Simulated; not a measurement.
A C vacancy in 4H-SiC, 255 atoms, charge 0 (k site)

All numbers come from an electronic-structure code (PAW, plane waves, no spin–orbit coupling) at the single k point (¼, ¼, ¼) without its symmetry partners. The atoms were relaxed with PBEsol in a fixed cell; other functionals are single points on those atoms unless said otherwise. The valence top and gap of the host come from its small cell on a dense mesh, with the band extrema sought between the mesh points, lined up by the mean potential, PBEsol gap 2.12 eV, HSE06 gap 3.14 eV.

Cell: a = 12.312 Å, b = 10.663 Å, c = 20.152 Å, α = 90.00°, β = 90.00°, γ = 90.00°.

Nearest atoms after relaxation, from the placed atom (for vacancies from the middle of the vacant sites): Si at 1.79 Å, Si at 1.84 Å, Si at 1.85 Å, Si at 1.85 Å, C at 2.93 Å, C at 2.95 Å, C at 2.96 Å, C at 2.97 Å.

Chemical potentials μ are those of reference phases of the elements at zero temperature by the same functional (the usual solids, diamond for C, grey Sn, and the molecules H2, N2, O2, F2, Cl2, Br2 and S8).

| functional | E(defect) − E(host) − Σ nμ + q·E_VBM (eV) | monopole (eV) | alignment (eV) | formation energy at E_F = VBM (eV) | moment (μB) | wall time, shared host |
| --- | --- | --- | --- | --- | --- | --- |
| PBEsol | 4.35 | 0.00 | 0.00 | 4.35 | 0 (no spin) | 30 s on NVIDIA GB300 (relaxation) |
| HSE06 | 4.97 | 0.00 | 0.00 | 4.97 | 0 (no spin) | 4 min on NVIDIA GB300 |

HSE06 one-electron levels near the gap (the ten most localised at most), from the host's valence top:

| level (eV) | spin | filling | atoms sharing it | element of the atom with most weight |
| --- | --- | --- | --- | --- |
| -0.28 | both | 2.00 | 173.2 | spread |
| -0.23 | both | 2.00 | 187.1 | spread |
| -0.14 | both | 2.00 | 162.2 | spread |
| 1.17 | both | 2.00 | 14.1 | Si |
| 3.03 | both | 0.00 | 13.2 | Si |
| 3.16 | both | 0.00 | 18.0 | Si |

All elements are taken at their own reference at once; growth conditions shift these energies, within the limits that competing phases set.

One k point and a cell of this size can leave errors of several tenths of an eV in such numbers.
